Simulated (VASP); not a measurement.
# CoO (Fm-3m) in VASP: notebook

The runs below take CoO through relaxation of cell and atoms, with PBE, r2SCAN.

All numbers are computed with VASP 6.6.1; they aren't measurements. Logs are shortened: lines on timing, memory, paths and dates and some standing lists are left out, and cuts for length are marked.

## 1. Starting point

Symmetry: Fm-3m, No. 225, cubic system. The conventional cell has a = 4.263 Å, b = 4.263 Å, c = 4.263 Å, α = 90.00°, β = 90.00°, γ = 90.00°. Around Co (site symmetry m-3m) lie 6 O at 2.13 Å. O (site symmetry m-3m) is surrounded by 6 Co at 2.13 Å.

The cell was built by a generator and needn't be a form met in nature.

## 2. Relaxation of cell and atoms, PBE, collinear spin, ferromagnetic start

INCAR

```
  ALGO = Normal
  AMIX = 0.2
  AMIX_MAG = 0.8
  BMIX = 1E-4
  BMIX_MAG = 1E-4
  EDIFF = 1E-6
  EDIFFG = -0.01
  ENCUT = 600
  GGA = PE
  IBRION = 2
  ISIF = 3
  ISMEAR = 0
  ISPIN = 2
  LASPH = True
  LCHARG = False
  LMAXMIX = 4
  LORBIT = 11
  LREAL = False
  LWAVE = False
  MAGMOM = 3 0
  NELM = 150
  NSW = 90
  PREC = Accurate
  SIGMA = 0.03
```

KPOINTS

```
k-points
0
Gamma
  12 12 12
```

POSCAR

```
CoO
1.0
    0.0000000000      2.1315000000      2.1315000000
    2.1315000000      0.0000000000      2.1315000000
    2.1315000000      2.1315000000      0.0000000000
Co O
1 1
Direct
    0.0000000000      0.0000000000      0.0000000000
    0.5000000000      0.5000000000      0.5000000000
```

Potentials or basis: VASP PAW PBE potentials, release 64 (Co, O).

Command:

```console
cat potpaw_PBE.64/Co/POTCAR potpaw_PBE.64/O/POTCAR > POTCAR
mpirun -np 1 vasp_std > vasp.out
```

OUTCAR:

```text
AMIX = 0.2
   AMIX_MAG = 0.8
   EDIFF = 1E-6
   EDIFFG = -0.01
   ENCUT = 600
   GGA = PE
   IBRION = 2
   ISIF = 3
   ISMEAR = 0
   ISPIN = 2
   LASPH = True
   LORBIT = 11
   LREAL = False
   NELM = 150
   NSW = 90
   PREC = Accurate

 ion  position               nearest neighbor table
   1  0.000  0.000  0.000-   2 2.13   2 2.13   2 2.13   2 2.13   2 2.13   2 2.13
   2  0.500  0.500  0.500-   1 2.13   1 2.13   1 2.13   1 2.13   1 2.13   1 2.13

  LATTYP: Found a face centered cubic cell.
 ALAT       =     4.2630000000

  Lattice vectors:

 A1 = (   0.0000000000,   2.1315000000,   2.1315000000)
 A2 = (   2.1315000000,   0.0000000000,   2.1315000000)
 A3 = (   2.1315000000,   2.1315000000,   0.0000000000)

Analysis of symmetry for initial positions (statically):
=====================================================================
 Subroutine PRICEL returns:
 Original cell was already a primitive cell.

 Routine SETGRP: Setting up the symmetry group for a
 face centered cubic supercell.

 Subroutine GETGRP returns: Found 48 space group operations
 (whereof 48 operations were pure point group operations)
 out of a pool of 48 trial point group operations.

The static configuration has the point symmetry O_h .

Analysis of symmetry for dynamics (positions and initial velocities):
=====================================================================
 Subroutine PRICEL returns:
 Original cell was already a primitive cell.

 Routine SETGRP: Setting up the symmetry group for a
 face centered cubic supercell.

 Subroutine GETGRP returns: Found 48 space group operations
 (whereof 48 operations were pure point group operations)
 out of a pool of 48 trial point group operations.

The dynamic configuration has the point symmetry O_h .

Analysis of structural, dynamic, and magnetic symmetry:
=====================================================================
 Subroutine PRICEL returns:
 Original cell was already a primitive cell.

 Routine SETGRP: Setting up the symmetry group for a
 face centered cubic supercell.

 Subroutine GETGRP returns: Found 48 space group operations
 (whereof 48 operations were pure point group operations)
 out of a pool of 48 trial point group operations.

The overall configuration has the point symmetry O_h .

 Subroutine INISYM returns: Found 48 space group operations
 (whereof 48 operations are pure point group operations),
 and found     1 'primitive' translations

----------------------------------------------------------------------------------------

                                     Primitive cell

  volume of cell :      19.3681

  direct lattice vectors                    reciprocal lattice vectors
     0.000000000  2.131500000  2.131500000    -0.234576589  0.234576589  0.234576589
     2.131500000  0.000000000  2.131500000     0.234576589 -0.234576589  0.234576589
     2.131500000  2.131500000  0.000000000     0.234576589  0.234576589 -0.234576589

  length of vectors
     3.014396208  3.014396208  3.014396208     0.406298571  0.406298571  0.406298571

  position of ions in fractional coordinates (direct lattice)
     0.000000000  0.000000000  0.000000000
     0.500000000  0.500000000  0.500000000

  ion indices of the primitive-cell ions
   primitive index   ion index
                 1           1
                 2           2

----------------------------------------------------------------------------------------

 KPOINTS: k-points

Automatic generation of k-mesh.
 Grid dimensions read from file:
 generate k-points for:   12   12   12

 Generating k-lattice:

  Cartesian coordinates                     Fractional coordinates (reciprocal lattice)
    -0.019548049  0.019548049  0.019548049     0.083333333  0.000000000  0.000000000
     0.019548049 -0.019548049  0.019548049     0.000000000  0.083333333  0.000000000
     0.019548049  0.019548049 -0.019548049     0.000000000  0.000000000  0.083333333

  Length of vectors
     0.033858214  0.033858214  0.033858214

  Shift w.r.t. Gamma in fractional coordinates (k-lattice)
     0.000000000  0.000000000  0.000000000

 Subroutine IBZKPT returns following result:
 ===========================================

 Found     72 irreducible k-points:

 Following reciprocal coordinates:
            Coordinates               Weight
  0.000000  0.000000  0.000000      1.000000
  0.083333  0.000000  0.000000      8.000000
  0.166667  0.000000  0.000000      8.000000
  0.250000  0.000000  0.000000      8.000000
  0.333333  0.000000  0.000000      8.000000
  0.416667  0.000000  0.000000      8.000000
[... 16 lines left out ...]
  0.500000  0.166667  0.000000     24.000000
 -0.416667  0.166667  0.000000     24.000000
 [... further k-points ...]
   k-points           NKPTS =     72   k-points in BZ     NKDIM =     72   number of bands    NBANDS=     13
   number of dos      NEDOS =    301   number of ions     NIONS =      2
   total plane-waves  NPLWV =  13824
   dimension x,y,z NGX =    24 NGY =   24 NGZ =   24
   dimension x,y,z NGXF=    48 NGYF=   48 NGZF=   48
   ions per type =               1   1
   NGX,Y,Z   is equivalent  to a cutoff of  13.24, 13.24, 13.24 a.u.
   NGXF,Y,Z  is equivalent  to a cutoff of  26.47, 26.47, 26.47 a.u.
 SYSTEM =  unknown system
   PREC   = accura    normal or accurate (medium, high low for compatibility)
   ISTART =      0    job   : 0-new  1-cont  2-samecut
   ICHARG =      2    charge: 1-file 2-atom 10-const
   ISPIN  =      2    spin polarized calculation?
   LNONCOLLINEAR =      F non collinear calculations
   LSORBIT =      F    spin-orbit coupling
   LASPH  =      T    aspherical Exc in radial PAW
   ENCUT  =  600.0 eV  44.10 Ry    6.64 a.u.   6.02  6.02  6.02*2*pi/ulx,y,z
   NELM   =    150;   NELMIN=  2; NELMDL= -5     # of ELM steps
   EDIFF  = 0.1E-05   stopping-criterion for ELM
   LREAL  =      F    real-space projection
   EDIFFG = -.1E-01   stopping-criterion for IOM
   NSW    =     90    number of steps for IOM
   IBRION =      2    ionic relax: 0-MD 1-quasi-New 2-CG
   NFREE  =      1    steps in history (QN), initial steepest desc. (CG)
   ISIF   =      3    stress and relaxation
   ISYM   =      2    0-nonsym 1-usesym 2-fastsym
   POTIM  = 0.5000    time-step for ionic-motion
   TEBEG  =    0.0;   TEEND  =   0.0 temperature during run
   PSTRESS=    0.0 pullay stress
   NELECT =      15.0000    total number of electrons
   NUPDOWN=      -1.0000    fix difference up-down
   EMIN   =  10.00;   EMAX   =-10.00  energy-range for DOS
   EFERMI =   0.00;   METHOD = LEGACY
   ISMEAR =     0;   SIGMA  =   0.03  broadening in eV -4-tet -1-fermi 0-gaus
   EFERMI_NEDOS =   21; number of points for ismear=-14 and -15
   IALGO  =     38    algorithm
   IMIX   =      4    mixing-type and parameters
     AMIX     =   0.20;   BMIX     =  0.00
     AMIX_MAG =   0.80;   BMIX_MAG =  0.00
  volume/ion in A,a.u.               =       9.68        65.35
  Fermi-wavevector in a.u.,A,eV,Ry     =   1.503407  2.841027 30.752334  2.260233
  Thomas-Fermi vector in A             =   2.614521
   LORBIT       =     11    0 simple, 1 ext, 2 COOP (PROOUT), +10 PAW based schemes
   GGA     = PE    functional components
   LHFCALC =     F    Hartree Fock is set to
   AEXX    =    0.0000 exact exchange contribution
   IVDW    =     0    specifies the selected vdW correction
   LEPSILON=     F    determine dielectric tensor
   LRPA    =     F    only Hartree local field effects (RPA)
 conjugate gradient relaxation of ions
 spin polarized calculation
 Gauss-broadening in eV      SIGMA  =   0.03
  energy-cutoff  :      600.00
  volume of cell :       19.37
 maximum number of plane-waves:       661
   NGX = 13   NGY = 13   NGZ = 13

--------------------------------------- Ionic step        1  -------------------------------------------

 number of electron      15.0000007 magnetization       2.9460718

 Free energy of the ion-electron system (eV)
  ---------------------------------------------------
  ext. energy  EPLUGINS =         0.00000000
  ---------------------------------------------------
  free energy    TOTEN  =       -13.04759391 eV

  energy without entropy =      -13.04582472  energy(sigma->0) =      -13.04670931

------------------------ aborting loop because EDIFF is reached ----------------------------------------

  FORCE on cell =-STRESS in cart. coord.  units (eV):
  Direction    XX          YY          ZZ          XY          YZ          ZX
  --------------------------------------------------------------------------------------
  -------------------------------------------------------------------------------------
  Total       -0.2982640     -0.2982640     -0.2982640     -0.0000000      0.0000000     -0.0000000
  in kB      -24.6731929    -24.6731929    -24.6731929     -0.0000000      0.0000000     -0.0000000
  external PRESSURE =     -24.6731929 kB  Pullay stress =       0.0000000 kB
[... 57 lines left out ...]
  energy  without entropy=      -13.0477600434  energy(sigma->0) =      -13.04859038

--------------------------------------- Ionic step        3  -------------------------------------------

 number of electron      15.0000005 magnetization       2.9072604

 Free energy of the ion-electron system (eV)
  ---------------------------------------------------
  ext. energy  EPLUGINS =         0.00000000
  ---------------------------------------------------
  free energy    TOTEN  =       -13.04983411 eV

  energy without entropy =      -13.04813743  energy(sigma->0) =      -13.04898577

 E-fermi :   8.0849     XC(G=0): -12.4815

 val. band max:        8.0848354029   @ k =  -0.2500   0.2500   0.0000
 cond. band min:       8.0895029122   @ k =   0.4167   0.0000   0.0000
 fundamental gap:      0.0046675093
 Fermi energy:         8.0848564856

 spin component 1

 k-point     1 :       0.0000    0.0000    0.0000
  band No.  band energies     occupation
      1     -12.2181      1.00000
      2       4.8089      1.00000
      3       4.8090      1.00000
      4       4.9187      1.00000
      5       4.9187      1.00000
      6       4.9187      1.00000
      7       4.9942      1.00000
      8       4.9942      1.00000
      9       4.9942      1.00000
     10       9.1562      0.00000
     11      24.9896      0.00000
     12      26.3255      0.00000
     13      26.3255      0.00000
[... 353 lines left out ...]
 k-point    24 :      -0.4167    0.1667    0.0000
  band No.  band energies     occupation
      1     -10.9215      1.00000
      2       0.3060      1.00000
      3       1.9985      1.00000
      4       2.1146      1.00000
      5       5.5882      1.00000
      6       5.7305      1.00000
      7       6.2008      1.00000
      8       7.2215      1.00000
      9       7.9655      1.00000
     10      14.6094      0.00000
     11      17.2456      0.00000
     12      19.8067      0.00000
     13      22.2231      0.00000

 [... further k-points ...]

 spin component 2

 k-point     1 :       0.0000    0.0000    0.0000
  band No.  band energies     occupation
      1     -11.7127      1.00000
      2       5.4844      1.00000
      3       5.4844      1.00000
      4       5.4845      1.00000
      5       6.9606      1.00000
      6       6.9606      1.00000
      7       6.9607      1.00000
      8       8.1313      0.01427
      9       8.1315      0.01402
     10       9.6951      0.00000
     11      24.8979      0.00000
     12      26.8159      0.00000
     13      26.8161      0.00000
[... 397 lines left out ...]
  FREE ENERGIE OF THE ION-ELECTRON SYSTEM (eV)
  ---------------------------------------------------
  free  energy   TOTEN  =       -13.0498341134 eV

  energy  without entropy=      -13.0481374339  energy(sigma->0) =      -13.04898577

 reached required accuracy - stopping structural energy minimisation

 total charge

# of ion       s       p       d       tot
------------------------------------------
    1        0.297   0.365   7.151   7.813
    2        1.552   3.432   0.000   4.985
--------------------------------------------------
tot          1.850   3.797   7.151  12.798

 magnetization (x)

# of ion       s       p       d       tot
------------------------------------------
    1        0.021   0.018   2.518   2.557
    2        0.029   0.272   0.000   0.301
--------------------------------------------------
tot          0.050   0.290   2.518   2.858
```

Wall time 46 s (1 thread of Intel Xeon Platinum 8559C (Emerald Rapids), shared host); peak memory 0.18 GiB.

What came out:

| Item | Value |
| --- | --- |
| Free energy | -13.0498 eV |
| Relaxed volume | 9.54 Å³/atom |
| Relaxed cell | a = 2.999 Å, b = 2.999 Å, c = 2.999 Å, α = 60.00°, β = 60.00°, γ = 60.00° |
| Space group after relaxing (to 0.05 Å) | Fm-3m (No. 225) |
| Energy gained by relaxing | 1.1 meV/atom |
| Ionic steps | 3 |
| Pressure after relaxing | 0.0 GPa |
| Band gap on the k mesh | none (metal or under the smearing width) |
| Net moment | 2.91 μB per cell |
| Site moments | Co +2.56; O +0.30 μB |
| Valence electrons inside the program's atomic spheres | Co 7.81; O 4.99 |

The path:
```csv
step,energy change (eV),largest force (eV/Å),pressure (GPa),volume (Å³)
1,0.0000,0.0000,-2.47,19.37
2,-0.0018,0.0000,1.13,18.95
3,-0.0022,0.0000,-0.03,19.08
```

Final structure:
```cif
data_structure
_symmetry_space_group_name_H-M 'P 1'
_symmetry_Int_Tables_number 1
_cell_length_a 2.9993
_cell_length_b 2.9993
_cell_length_c 2.9993
_cell_angle_alpha 60.000
_cell_angle_beta 60.000
_cell_angle_gamma 60.000
_cell_volume 19.08
loop_
_atom_site_label
_atom_site_type_symbol
_atom_site_fract_x
_atom_site_fract_y
_atom_site_fract_z
_atom_site_occupancy
Co1 Co 0.00000 0.00000 0.00000 1
O1 O 0.50000 0.50000 0.50000 1
```

Levels at points of the mesh, in eV from the Fermi level:
Spin up:
```tsv
k point	band 7	band 8	band 9	band 10	band 11	band 12
(0.00, 0.00, 0.00)	-3.09	-3.09	-3.09	1.07	16.90	18.24
(0.50, 0.00, 0.00)	-1.80	0.13	0.13	5.11	9.46	13.53
(0.50, 0.50, 0.00)	-2.40	-2.07	-2.07	5.96	9.91	11.74
```
Spin down:
| k point | band 2 | band 3 | band 4 | band 5 | band 6 | band 7 | band 8 | band 9 | band 10 | band 11 |
| --- | --- | --- | --- | --- | --- | --- | --- | --- | --- | --- |
| (0.00, 0.00, 0.00) | -2.60 | -2.60 | -2.60 | -1.12 | -1.12 | -1.12 | 0.05 | 0.05 | 1.61 | 16.81 |
| (0.50, 0.00, 0.00) | -7.67 | -4.70 | -4.70 | -0.13 | -0.13 | 0.18 | 2.74 | 2.74 | 5.39 | 10.25 |
| (0.50, 0.50, 0.00) | -6.47 | -3.87 | -3.87 | -2.27 | 0.13 | 0.13 | 0.53 | 1.01 | 6.81 | 10.37 |

Caveat: a cell with one magnetic atom can't hold antiferromagnetic order, which such compounds often take; semilocal functionals often make such compounds metallic where correlation or magnetic order opens a gap, which also shifts bond lengths.

## 3. Relaxation of cell and atoms, PBE, collinear spin, ferromagnetic start

This run uses another cell than the first one, of 9.54 Å³/atom, 0.985 times its volume.

INCAR: that of step 2 with these lines changed.

```diff
@@ -5,4 +5,4 @@
   BMIX_MAG = 1E-4
-  EDIFF = 1E-6
-  EDIFFG = -0.01
+  EDIFF = 1E-7
+  EDIFFG = -0.005
   ENCUT = 600
```

KPOINTS is that of step 2.

POSCAR

```
CoO                                     
1.0
   -0.0000000000      2.1208049125      2.1208049125
    2.1208049125      0.0000000000      2.1208049125
    2.1208049125      2.1208049125     -0.0000000000
  Co              O             
     1     1
Direct
     0.0000000000000000    0.0000000000000000    0.0000000000000000
     0.5000000000000000    0.5000000000000000    0.5000000000000000
```

Potentials or basis: VASP PAW PBE potentials, release 64 (Co, O).

Command:

```console
cat potpaw_PBE.64/Co/POTCAR potpaw_PBE.64/O/POTCAR > POTCAR
mpirun -np 1 vasp_std > vasp.out
```

Wall time 28 s (1 thread of Intel Xeon Platinum 8559C (Emerald Rapids), shared host); peak memory 0.17 GiB.

It converged, with:

```
Free energy                                           : -13.0491 eV
Pressure after relaxing                               : 0.0 GPa
Band gap on the k mesh                                : none (metal or under the smearing width)
Net moment                                            : 2.91 μB per cell
Site moments                                          : Co +2.56; O +0.30 μB
Valence electrons inside the program's atomic spheres : Co 7.81; O 4.99
```

Final structure:
```
Co O
1.0
     0.00000    2.12080    2.12080
     2.12080    0.00000    2.12080
     2.12080    2.12080    0.00000
Co O
1 1
Direct
  0.00000 0.00000 0.00000
  0.50000 0.50000 0.50000
```

Levels at points of the mesh, in eV from the Fermi level:
Spin up:
```csv
k point,band 6,band 7,band 8,band 9,band 10,band 11,band 12,band 13
"(0.00, 0.00, 0.00)",-3.17,-3.09,-3.09,-3.09,1.07,16.90,18.24,18.24
"(0.50, 0.00, 0.00)",-2.36,-1.80,0.13,0.13,5.11,9.46,13.53,13.53
"(0.50, 0.50, 0.00)",-2.92,-2.40,-2.07,-2.07,5.96,9.91,11.74,15.90
```
Spin down:
```
           k point  band 4  band 5  band 6  band 7  band 8  band 9
(0.00, 0.00, 0.00)   -2.60   -1.12   -1.12   -1.12    0.05    0.05
(0.50, 0.00, 0.00)   -4.70   -0.13   -0.13    0.18    2.74    2.74
(0.50, 0.50, 0.00)   -3.87   -2.27    0.13    0.13    0.53    1.01
```

Caveat: the relaxation stopped at its first step, so nothing moved; a cell with one magnetic atom can't hold antiferromagnetic order, which such compounds often take; semilocal functionals often make such compounds metallic where correlation or magnetic order opens a gap, which also shifts bond lengths.

(Part 1 of 2 ends here.)
